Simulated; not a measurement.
## GaO: zone-centre modes

All numbers below come from DFT PBE, scalar-relativistic, plane waves, PAW. Settings: 420 eV plane-wave cutoff, Γ-centred 12×12×12 mesh, fixed occupations. No spin polarisation. Phonons by linear response, acoustic sum rule imposed.

Equilibrium structure at this level:
```xyz
4
Lattice="1.5504 0.8951 7.3209 -1.5504 0.8951 7.3209 0.0000 -1.7903 7.3209" Properties=species:S:1:pos:R:3 pbc="T T T"
Ga    0.0000    0.0000    1.2557
Ga    0.0000    0.0000   20.7137
O     0.0000    0.0000   16.6298
O     0.0000    0.0000   12.6619
```

The cell was built by swapping an element in a database structure (itself possibly hypothetical) and relaxing; it need not be the stable form of this composition. The crystal is built of layers and no dispersion correction was added, so the binding between them is poorly described, and with it their spacing and whatever depends on it.

Optical modes at Γ (transverse, no macroscopic field); i marks an imaginary frequency:
| frequency (THz) | degeneracy | IR intensity of the level ((D/Å)²/amu) |
| --- | --- | --- |
| 2.26 | 2 | 0.00 |
| 5.91 | 1 | 0.00 |
| 12.49 | 1 | 4.63 |
| 13.54 | 2 | 29.07 |
| 13.55 | 2 | 13.22 |
| 14.69 | 1 | 0.00 |

All 9 optical modes at Γ are real: no displacement of atoms at fixed cell lowers the energy to second order. Strains and modes at other wave vectors aren't tested by this run.

| Item | Value |
| --- | --- |
| Electronic dielectric constant ε∞ (principal values) | 3.19, 5.09, 5.09 |
| Static dielectric constant ε0 (principal values) | 4.1, 8.7, 8.7 |
| Refractive index √ε∞, mean | 2.11 |
| Kohn–Sham gap on the mesh | 1.32 eV |
| Cost | 19 min on 2 threads of Arm Neoverse V2, with other jobs on the host, peak memory 3.1 GiB |

Born effective charges (e):
```
       atom Z*xx Z*yy Z*zz mean
Ga (atom 1)   2.44   2.44   1.14   2.01
Ga (atom 2)   2.44   2.44   1.15   2.01
 O (atom 3)  -2.44  -2.44  -1.15  -2.01
 O (atom 4)  -2.44  -2.44  -1.14  -2.01
```